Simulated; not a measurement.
Free-standing sheet of LaBrCl, relaxed with PBE+D3(BJ):

```
CELL_PARAMETERS angstrom
4.03954 0.00000 0.00000
-2.01977 3.49834 0.00000
0.00000 0.00000 32.00000
ATOMIC_POSITIONS crystal
La 0.00000 0.00000 0.50223
Cl 0.33333 0.66667 0.55665
Br 0.33333 0.66667 0.44112
```

All runs: unnamed code, plane waves and PAW. First level: PBE+D3(BJ), scalar-relativistic. Settings: cutoff 420 eV, Γ-centred mesh 9×9×1 on the computed 3-atom cell, Gaussian smearing of 0.02 eV; collinear spin with starting moments 0.4 0.0 0.0 μB. No periodic images along c.

- Band gap on the sampled k points: 0.65 eV
- Least direct gap: 0.97 eV
- Ionisation potential from the Kohn-Sham band edge: 4.17 eV (top face), 4.21 eV (bottom face)
- Electron affinity from the Kohn-Sham band edge: 3.52 eV (top face), 3.55 eV (bottom face)
- Nature of the gap: between opposite spins; within one spin it is 0.97 eV (up) and 4.34 eV (down) at most
- Moment: 1.00 μB per cell

**Question.** What does PBE+D3(BJ) with spin-orbit coupling give at the same atoms (9×9×1 mesh, 420 eV, moments along c)?

**Answer.** Band gap on the sampled k points 0.64 eV; least direct gap 0.96 eV; ionisation potential from the Kohn-Sham band edge 4.16 eV (top face), 4.19 eV (bottom face); electron affinity from the Kohn-Sham band edge 3.52 eV (top face), 3.55 eV (bottom face).

The easy axis wasn't searched, and levels with spin-orbit coupling depend on the moments' direction.

Empty f levels come out too low without a Hubbard U and can form the conduction band's edge or flat bands above it. The sheet is a generated trial structure of the 1H type, which may not exist. Gaps are read on the k points sampled, so a band crossing between them can be missed.

Wall times with 3 atoms in the input: PBE+D3(BJ) single point, 64 s; PBE+D3(BJ) single point with spin-orbit coupling, 3 min. They ran on 4 threads of Arm Neoverse N1. Launch command: `dft run input.yaml --threads 4 --pin off --max-ram 7168MiB --backend cpu --events-out ev --progress --plain --runs-dir out`. The times give a sense of scale, and aren't a controlled comparison. The hosts were shared, so the times are rough. The program was a development build.
